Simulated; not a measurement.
# Calculated gradients around a point defect for MgO with hydrogen replacing O

Defect: hydrogen replacing O, cell charge +1, 54 atoms; a supercell of MgO (rock salt type, Fm-3m) built from a diffraction structure from the COD, with the ions relaxed around the defect (PBE).

Space group Fm-3m (No. 225); a = 12.6510 Å.

```
site  Wyckoff  site symmetry       x       y       z
 Mg1      32f            .3m  0.3332  0.8332  0.8332
 Mg2      24e           4m.m  0.5000  0.0000  0.8262
 Mg6      48h           m.m2  0.8335  0.1665  0.0000
Mg27       4a           m-3m  0.0000  0.5000  0.5000
   H       4b           m-3m  0.5000  0.0000  0.0000
 O29      48i           m.m2  0.6650  0.1650  0.0000
 O32      32f            .3m  0.8335  0.1665  0.1665
 O42      24e           4m.m  0.0000  0.5000  0.3342
```

One atom of each set is listed; the run and its k-mesh use a cell of 54 atoms with edges of 8.95, 8.95, 8.95 Å.

The numbers come from a DFT calculation (r2SCAN, plane waves and PAW, scalar-relativistic, 500 eV cutoff, Γ-centred 3×3×3 k-points, Fermi–Dirac smearing 0.01 eV, cell charge +1).

V_zz is the principal component of the electric field gradient with the largest magnitude, η = (V_xx − V_yy)/V_zz and C_Q = eQV_zz/h.

Moments used: Q(2H) = 2.858 mb; Q(25Mg) = 199.4 mb; Q(17O) = -25.58 mb.

Question: List the sites by distance from the defect with their parameters.

Answer: The run is not spin-polarised.

```tsv
site	atoms alike	distance (Å)	to the next image (Å)	V_zz (10²¹ V/m²)	η	C_Q (MHz)
H	1	0.00	8.95	0.00	–	0
Mg2	6	2.20	7.55	1.26	0.00	6.06
O29	12	2.95	5.99	0.90	0.64	-0.556
Mg1	8	3.66	6.32	-0.074	0.00	-0.356
O42	6	4.23	6.66	-0.22	0.00	0.135
Mg6	12	4.72	4.72	-0.24	0.13	-1.15
O32	8	5.16	5.16	-0.19	0.00	0.117
Mg27	1	6.33	6.33	0.00	–	0
```

In the pure host every site is cubic and has no gradient, so all of these come from the defect and its images.

The impurity has 6 Mg at 2.20 Å.

The defect repeats with the cell of 54 atoms, so it feels its images. Mg6, O32 and Mg27 lie about as near to a second image as to the first, so V_zz and η there (zeros too) aren't those beside a lone defect. The relaxation keeps the site symmetry m-3m of the start, so the impurity can't leave its site; a start off the site could end lower. A uniform background compensates the cell's charge.

Timing: the run behind this (54 atoms in its input) took 2.3 min (wall time) on one thread of Arm Neoverse V2. The command was `dft run input.yaml --threads 1 --pin off --max-ram 3072MiB --backend cpu --events-out ev --progress --plain --runs-dir out`. The machine was shared, so the time is rough. The program was a development build.
